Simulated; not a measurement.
These are results of DFT PBE, scalar-relativistic, plane waves, PAW, not measurements. Settings: cutoff 420 eV, Γ-centred meshes spaced at most about 0.3 Å⁻¹, and about 0.25 Å⁻¹ or finer for metals (2π included), Gaussian smearing. Spin is collinear in cells that carry moments; the others ran without spin or lost their moments.

Temperature and zero-point effects are left out.

Two forms of CoSi6Ru5 were relaxed alike.

A. (no moments)

```
Co Si Ru
1.0
     2.92694    0.00000    0.00000
     0.00000    2.92694    0.00000
     0.00000    0.00000   17.30666
Co Si Ru
1 6 5
Cartesian
  0.0000 0.0000 8.6533
  1.4635 1.4635 12.8980
  1.4635 1.4635 15.8356
  1.4635 1.4635 1.4710
  1.4635 1.4635 4.4087
  1.4635 1.4635 7.3535
  1.4635 1.4635 9.9532
  0.0000 0.0000 11.4193
  0.0000 0.0000 14.3658
  0.0000 0.0000 0.0000
  0.0000 0.0000 2.9409
  0.0000 0.0000 5.8874
```

B. (parallel moments up to 0.6 μB)

```
Si Co Ru
1.0
     4.13622    0.00000    0.00000
     0.00000    4.13622    0.00000
     0.00000    0.00000    8.72503
Si Co Ru
6 1 5
Direct
  0.00000 0.50000 0.83729
  0.00000 0.50000 0.16271
  0.00000 0.50000 0.50000
  0.50000 0.00000 0.83729
  0.50000 0.00000 0.16271
  0.50000 0.00000 0.50000
  0.50000 0.50000 0.00000
  0.00000 0.00000 0.66864
  0.00000 0.00000 0.33136
  0.50000 0.50000 0.66984
  0.50000 0.50000 0.33016
  0.00000 0.00000 0.00000
```

Question: Which placement of the atoms is lower in energy, and by how much?

Answer: A is lower, by 25 meV/atom. The two share one framework of sites and differ in which element sits where. A has space group P4/mmm (No. 123), 12.4 Å³/atom and no gap on its mesh; B has space group P4/mmm (No. 123), 12.4 Å³/atom and no gap. Counting Si atoms around Co and Ru (those within 1.25 times the shortest such distance or 1.15 times the sum of covalent radii, 1.27 where that leaves under three), A and B both have Co 8, Ru 8. Their magnetic states differ too. In A, Co is surrounded by 8 Si at 2.44 Å, 2 Ru at 2.77 Å and 4 Co at 2.93 Å; around Si on its first site lie 8 Ru at 2.54 Å and 6 Si at 2.93–2.94 Å; Ru on a site of symmetry 4mm is surrounded by 8 Si at 2.54 Å, 1 Co at 2.77 Å and 5 Ru at 2.93–2.95 Å; 4 more sites not described. In B, Si on a site of symmetry 2mm has 2 Co at 2.51 Å, 6 Ru at 2.51–2.54 Å and 6 Si at 2.84–2.94 Å; Co is surrounded by 8 Si at 2.51 Å and 6 Ru at 2.88–2.92 Å; Ru on a site of symmetry 4mm is surrounded by 8 Si at 2.54 Å and 6 Ru at 2.89–2.94 Å; 3 more sites not described. Both come from invented guesses. Shaken at random and relaxed again, A came back. Checks on A: no imaginary mode at Γ (other wave vectors untested).

For metals, differences of a few meV/atom aren't resolved. The magnetic state reached may not be the lowest. Cells without such a test can be saddle points.
